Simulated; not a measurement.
Course of a relaxation: CdBr2

Recipe of this trial structure of CdBr2: random cell by space group and Wyckoff sites (P6/mmm, No. 191). Its size is a rough estimate.

```yaml
crystal:
  lattice:
    - [3.93229, 0.00000, 0.00000]
    - [-1.96615, 3.40547, 0.00000]
    - [0.00000, 0.00000, 7.56817]
  atoms:
    - { symbol: Cd, position: [0.00000, 0.00000, 0.50000] }
    - { symbol: Br, position: [0.00000, 0.00000, 0.20312] }
    - { symbol: Br, position: [0.00000, 0.00000, 0.79688] }
```

Method: DFT PBE, scalar-relativistic, plane waves, PAW. Cutoff 420 eV, Gaussian smearing, Γ-centred meshes. Cell and atoms relax first on a coarse mesh and then on a converged one. In between, the cell is made exact in the group found at 0.06 Å. The steps can't lower the symmetry of their start. No spin polarisation.

Steps on the 6×6×2 mesh (3 atoms, 13 steps). The free energy counts from the last step; some steps are skipped; the plane-wave basis is renewed at times, which shifts energy and pressure.

| step | ΔF (meV/atom) | V (Å³/atom) | P (GPa) | largest force component (eV/Å) |
| --- | --- | --- | --- | --- |
| 1 | 289.4 | 33.78 | 9.04 | 1.923 |
| 2 | 137.5 | 36.65 | 2.93 | 0.037 |
| 4 | 49.1 | 46.15 | 0.39 | 0.091 |
| 5 | 43.2 | 50.26 | -0.26 | 0.068 |
| 6 | 42.7 | 49.48 | -0.03 | 0.019 |
| 8 | 22.8 | 52.02 | 0.40 | 0.010 |
| 9 | 11.1 | 57.44 | 0.26 | 0.003 |
| 10 | 4.3 | 63.05 | 0.10 | 0.002 |
| 12 | 3.5 | 65.33 | 0.01 | 0.001 |
| 13 | 0.0 | 65.33 | 0.13 | 0.002 |

Steps on the 6×6×4 mesh (3 atoms, 13 steps). The free energy counts from the last step; the plane-wave basis is renewed at times, which shifts energy and pressure.

```
step  ΔF (meV/atom)  V (Å³/atom)  P (GPa)  largest force component (eV/Å)
   1           18.4        65.33     0.12                           0.007
   2           17.5        66.16     0.11                           0.000
   3           11.9        72.40     0.10                           0.015
   4            8.5        78.92     0.02                           0.008
   5            8.8        82.45    -0.04                           0.004
   6            8.4        80.34     0.00                           0.001
   7            6.5        80.34     0.05                           0.000
   8            5.0        83.88     0.05                           0.006
   9            3.1        89.22     0.04                           0.004
  10            1.4        96.63     0.02                           0.004
  11            1.6        99.67    -0.02                           0.002
  12            1.4        97.86     0.00                           0.000
  13            0.0        97.86     0.03                           0.001
```

The relaxed structure, after a last relaxation on the converged mesh:

```cif
data_structure
_symmetry_space_group_name_H-M 'P 1'
_symmetry_Int_Tables_number 1
_cell_length_a 6.1982
_cell_length_b 6.1982
_cell_length_c 8.8242
_cell_angle_alpha 90.000
_cell_angle_beta 90.000
_cell_angle_gamma 120.000
_cell_volume 293.59
loop_
_atom_site_label
_atom_site_type_symbol
_atom_site_fract_x
_atom_site_fract_y
_atom_site_fract_z
_atom_site_occupancy
Cd1 Cd 0.00000 0.00000 0.50000 1
Br1 Br 0.00000 0.00000 0.22743 1
Br2 Br 0.00000 0.00000 0.77257 1
```

The symmetry stays P6/mmm (No. 191). The volume per atom grows by 189.7 %, from 33.8 to 97.9 Å³. The shortest distance goes from 2.25 Å (Cd–Br) to 2.41 Å (Cd–Br). The ratio c/a of the conventional cell changes by a factor of 0.74. The energy falls by about 0.31 eV/atom (the start's value is from the coarse mesh). Cd is surrounded by 2 Br at 2.41 Å; around Br lies 1 Cd at 2.41 Å.

For CdBr2, the volume per atom is 97.9 Å³. The density is 1.5 g/cm³, the energy over the elements is −0.553 eV/atom and the gap on the 6×6×4 mesh of the 3-atom cell is 3.29 eV.

Formation energies are uncorrected and refer to the elements' standard structures at the same level. The references include crystalline Br.

The last run used Gaussian smearing of 0.02 eV. Weakly bound directions are ill-defined at this level, which has no dispersion term. Kohn–Sham gaps at this level usually fall short of measured ones. The reference form of Br is held partly by dispersion forces, which this level lacks. A structure relaxed within its symmetry needn't be a true minimum. In all, the 4 runs took 2.3 min on 1 thread of Arm Neoverse V1, on a shared host.
